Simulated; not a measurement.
TaNO under strain — ¹⁷O NMR of the central transition

Cell: a structure deposited in the COD, relaxed with PBE at fixed cell and then changed (z stretched by 1 %, ions relaxed).

```
Ta N O
1.0
     4.99000    0.00000    0.00000
     0.00000    5.05000    0.00000
    -0.88509    0.00000    5.17536
Ta N O
4 4 4
Direct
  0.29380 0.04588 0.21637
  0.70620 0.54588 0.28363
  0.70620 0.95412 0.78363
  0.29380 0.45412 0.71637
  0.44333 0.75586 0.47821
  0.55667 0.25586 0.02179
  0.55667 0.24414 0.52179
  0.44333 0.74414 0.97821
  0.06174 0.32404 0.34862
  0.93826 0.82404 0.15138
  0.93826 0.67596 0.65138
  0.06174 0.17596 0.84862
```

Sites (sets of like atoms) are named by element and the number of their first atom in this list.

Method: Kohn–Sham DFT, PBE, plane waves and PAW, scalar-relativistic, 420 eV cutoff, Γ-centred 6×6×6 k-points, Fermi–Dirac smearing 0.02 eV.

¹⁷O has I = 5/2 and Q = -25.58 mb (Pyykkö 2018); at 16.4 T its Larmor frequency is ν₀ = 94.7 MHz. Only the quadrupole interaction is simulated: positions count from each site's isotropic chemical shift, and J coupling is left out, as are shift anisotropy and dipolar coupling, which fast spinning averages.

Simulated pattern of one O site (fast magic-angle spinning, Gaussian broadening 0.02 kHz):

(offset (kHz), height): (-0.6414, 0), (-0.6196, 1), (-0.5977, 7), (-0.5759, 12), (-0.5541, 18), (-0.5322, 19), (-0.5104, 20), (-0.4885, 21), (-0.4667, 22), (-0.4448, 24), (-0.4230, 25), (-0.4011, 27), (-0.3793, 30), (-0.3575, 35), (-0.3356, 65), (-0.3138, 100), (-0.2919, 94), (-0.2701, 95), (-0.2482, 75), (-0.2264, 60), (-0.2046, 52), (-0.1827, 46), (-0.1609, 42), (-0.1390, 39), (-0.1172, 36), (-0.0953, 34), (-0.0735, 32), (-0.0516, 31), (-0.0298, 29), (-0.0080, 20), (0.0139, 2), (0.0357, 0)

(1) Which |C_Q| and η does the pattern imply?

Results:

(1) The pattern spans 0.607 kHz before broadening and its centre of gravity is at -0.270 kHz, which fixes P_Q; the places of the horns and steps fix η. That gives P_Q = 2.06 MHz, |C_Q| = 1.85 MHz and η = 0.86. The sign of C_Q can't be read from the pattern.

Without spin–orbit coupling the gradients at and beside Ta can be off by some per cent, at some sites by more.

Timing: the run behind this (12 atoms in its input) took 46 s of wall time on 4 threads of Intel Xeon Platinum 8259CL (Skylake/Cascade Lake), with a peak memory of 0.96 GiB. Command: `dft run input.yaml --threads 4 --pin off --max-ram 8192MiB --backend cpu --events-out ev --progress --plain --runs-dir out`. The host was shared, so the time is rough. The program was a development build.
